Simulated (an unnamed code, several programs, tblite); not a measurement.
Energy against volume for LaSb built on the wurtzite prototype (it has left that coordination), at fixed shape and fractional coordinates, computed by several methods (PBE and r2SCAN, where shown, with plane waves in the unnamed code); the cell shown is that of r2SCAN. With free coordinates or axes held, a curve is too stiff, and on another method's shape its minimum isn't the method's own volume. The symmetry is P6_3/mmc (No. 194, hexagonal); conventional cell a = 5.555 Å, c = 6.501 Å, 43.44 Å³ an atom. Around La lie 5 Sb at 3.21–3.25 Å; around Sb lie 5 La at 3.21–3.25 Å. The structure was generated, not taken from experiment, and needn't be the ground state; spin polarisation is off. Energies count from each curve's lowest point; fits are third-order Birch-Murnaghan.

```cif
data_structure
_symmetry_space_group_name_H-M 'P6_3/mmc'
_symmetry_Int_Tables_number 194
_cell_length_a 5.5551
_cell_length_b 5.5551
_cell_length_c 6.5015
_cell_angle_alpha 90.000
_cell_angle_beta 90.000
_cell_angle_gamma 120.000
_cell_volume 173.75
loop_
_atom_site_label
_atom_site_type_symbol
_atom_site_symmetry_multiplicity
_atom_site_Wyckoff_symbol
_atom_site_fract_x
_atom_site_fract_y
_atom_site_fract_z
_atom_site_occupancy
La1 La 2 d 0.33333 0.66667 0.75000 1
Sb1 Sb 2 c 0.33333 0.66667 0.25000 1
```

r2SCAN, on the shape of its own relaxed cell:
```
V (Å³/atom)  E (meV/atom)
     40.831         22.95
     42.134          5.47
     43.437          0.00
     44.740          4.90
     46.043         18.71
```
V₀ = 43.44 Å³ an atom and B₀ = 42 GPa.

GFN1-xTB (tblite), on the shape of the cell shown, as a cluster of 32 atoms at the zone centre:
```
V (Å³/atom)  E (meV/atom)
     38.225          0.00
     40.831        124.04
     43.437        240.25
     46.043        351.46
     48.650        458.42
```
The lowest point is an end point, so the minimum isn't bracketed.

light PBE (260 eV, its own mesh), on the shape of the cell shown:
```
V (Å³/atom)  E (meV/atom)
     39.962         30.79
     41.700          1.20
     43.437          3.70
     45.175          0.00
     46.912         14.87
     48.650         58.33
```
The points scatter about a smooth fit, as a low cutoff and a light mesh can make them, so no fit is quoted.

Question: PBE, on the shape of its own relaxed cell, gives
```
V (Å³/atom)  E (meV/atom)
     40.804         21.86
     42.106          5.25
     43.409          0.00
     44.711          4.43
     46.013         17.17
```
What equilibrium volume and bulk modulus follow?

Answer: V₀ = 43.43 Å³ an atom and B₀ = 40 GPa.

GFN2-xTB (tblite), on the shape of the cell shown, as a cluster of 32 atoms at the zone centre:
```csv
V (Å³/atom),E (meV/atom)
38.225,0.00
40.831,235.79
43.437,458.61
46.043,666.60
48.650,857.02
```
The lowest point is an end point, so the minimum isn't bracketed.

Wall times, where recorded: PBE single point in the unnamed code (11 runs, 4 atoms), 0.83 to 5.7 s each on 2 threads; r2SCAN single point in the unnamed code (5 runs, 4 atoms), 8.7 to 11 s each on 2 threads. They ran on Arm Neoverse V2. The hosts were shared with other jobs. The unnamed code was a development build.
